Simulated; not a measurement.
Al2O3 (C2/c)

Method: DFT PBE, scalar-relativistic, plane waves, PAW.

Plane waves to 420 eV, a k mesh through Γ of 6×6×6 on the computed 10-atom cell and Gaussian smearing (0.02 eV); no spin polarisation.

The structure is relaxed at this level of theory with its symmetry kept, and needn't be the ground state of this composition.

```cif
data_structure
_symmetry_space_group_name_H-M 'C2/c'
_symmetry_Int_Tables_number 15
_cell_length_a 5.0653
_cell_length_b 8.1450
_cell_length_c 4.8670
_cell_angle_alpha 90.000
_cell_angle_beta 112.373
_cell_angle_gamma 90.000
_cell_volume 185.68
loop_
_atom_site_label
_atom_site_type_symbol
_atom_site_symmetry_multiplicity
_atom_site_Wyckoff_symbol
_atom_site_fract_x
_atom_site_fract_y
_atom_site_fract_z
_atom_site_occupancy
Al1 Al 4 e 0.50000 0.40827 0.25000 1
Al2 Al 4 e 0.50000 0.23155 0.75000 1
O1 O 8 f 0.20795 0.90479 0.00732 1
O2 O 4 c 0.25000 0.25000 0.00000 1
```

| Item | Value |
| --- | --- |
| Space group | C2/c (No. 15) |
| Volume per atom | 62.7 bohr³ |
| Formation energy from the elements' standard states (uncorrected) | -2.882 eV/atom |
| Kohn–Sham band gap | 4.80 eV |
| Orbital (Löwdin) character of the top 1 eV of the valence band | O 2p 97 % |
| Orbital (Löwdin) character of the lowest 1 eV of the conduction band | Al 3s 42 %, O 2s 35 %, Al 3p 14 %, O 2p 8 % |
| Bader charge by site (e) | Al (2 in the cell) 2.55, Al (2 in the cell) 2.54, O (4 in the cell) -1.70, O (2 in the cell) -1.69 |

Another cell of Al2O3 relaxed alike, in Immm, lies 27 meV/atom lower, so this cell isn't the stable form at this level.

The cell was found from a structure generator's guess, not taken from experiment. Kohn–Sham gaps at this level usually fall short of measured ones. Löwdin shares on free-atom orbitals overweight diffuse shells in the empty bands.

Wall time of the runs, where recorded: PBE cell relaxation (2 runs, 5 to 10 atoms), 19 to 33 s each; PBE single point (10 atoms), 2.3 min. They ran on one thread of Intel Xeon Platinum 8488C (Sapphire Rapids). Launch command: `dft run input.yaml --threads 1 --pin off --max-ram 2560MiB --backend cpu --events-out ev --progress --plain --runs-dir out`. This isn't a like-for-like benchmark. The hosts were shared, so the times are rough. The program was a development build.
